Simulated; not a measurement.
Computed with an electronic-structure code, DFT PBE, scalar-relativistic, plane waves, PAW. All cells share a 420 eV cutoff and Γ-centred k meshes spaced about 0.3 Å⁻¹ or finer (0.25 for metals, 2π included). Collinear spin in cells that started with moments and kept them past the coarse steps, no spin elsewhere.

Temperature and zero-point effects are left out. All come from trial cells, and lower structures may exist.

Question: Which of these relaxed structures of Ga2FeN2 is the lowest in energy?
A.

```cif
data_structure
_symmetry_space_group_name_H-M 'P-3m1'
_symmetry_Int_Tables_number 164
_cell_length_a 3.0335
_cell_length_b 3.0335
_cell_length_c 7.2833
_cell_angle_alpha 90.000
_cell_angle_beta 90.000
_cell_angle_gamma 120.000
_cell_volume 58.04
loop_
_atom_site_label
_atom_site_type_symbol
_atom_site_symmetry_multiplicity
_atom_site_Wyckoff_symbol
_atom_site_fract_x
_atom_site_fract_y
_atom_site_fract_z
_atom_site_occupancy
Ga1 Ga 2 d 0.33333 0.66667 0.66661 1
Fe1 Fe 1 a 0.00000 0.00000 0.00000 1
N1 N 2 d 0.66667 0.33333 0.81480 1
```

B.

```cif
data_structure
_symmetry_space_group_name_H-M 'P4/mmm'
_symmetry_Int_Tables_number 123
_cell_length_a 4.6806
_cell_length_b 4.6806
_cell_length_c 4.7805
_cell_angle_alpha 90.000
_cell_angle_beta 90.000
_cell_angle_gamma 90.000
_cell_volume 104.73
loop_
_atom_site_label
_atom_site_type_symbol
_atom_site_symmetry_multiplicity
_atom_site_Wyckoff_symbol
_atom_site_fract_x
_atom_site_fract_y
_atom_site_fract_z
_atom_site_occupancy
Ga1 Ga 2 e 0.00000 0.50000 0.50000 1
Fe1 Fe 1 b 0.00000 0.00000 0.50000 1
N1 N 2 g 0.00000 0.00000 0.87968 1
```

Answer: B. It has space group P4/mmm (No. 123); the next, A, with space group P-3m1 (No. 164), lies 196 meV/atom higher. Largest moments: B no spin, A 3.2 μB. Counting N atoms around Fe and Ga (those within 1.25 times the shortest such distance or 1.15 times the sum of covalent radii, 1.27 where that leaves under three; the shortest distance is added where it exceeds 1.18 times the sum of covalent radii), the lowest has Ga 4 from 3.0 Å, Fe 2 and the next has Ga 3, Fe 6. The lowest holds N–N pairs (shortest 1.15 Å); in the next the shortest N–N distance is 3.03 Å. Even the lowest lies +0.08 eV/atom against the elements.

Another magnetic order may lie lower. With atoms moved at random, P4/mmm came back. Without a clear test, and held by symmetry: P-3m1.

Some candidate types were left out of the draw beforehand, so a known form may be missing.

Run times: 4 of the runs behind this (PBE cell relaxation; inputs of 5 atoms) needed 69 s to 5.7 min of wall time each, on one thread of Intel Xeon at 2.5 GHz (Skylake/Cascade Lake). Launch command: `dft run input.yaml --threads 1 --pin off --max-ram 2560MiB --backend cpu --events-out ev --progress --plain --runs-dir out`. The hosts were shared with other jobs. The program was a development build.
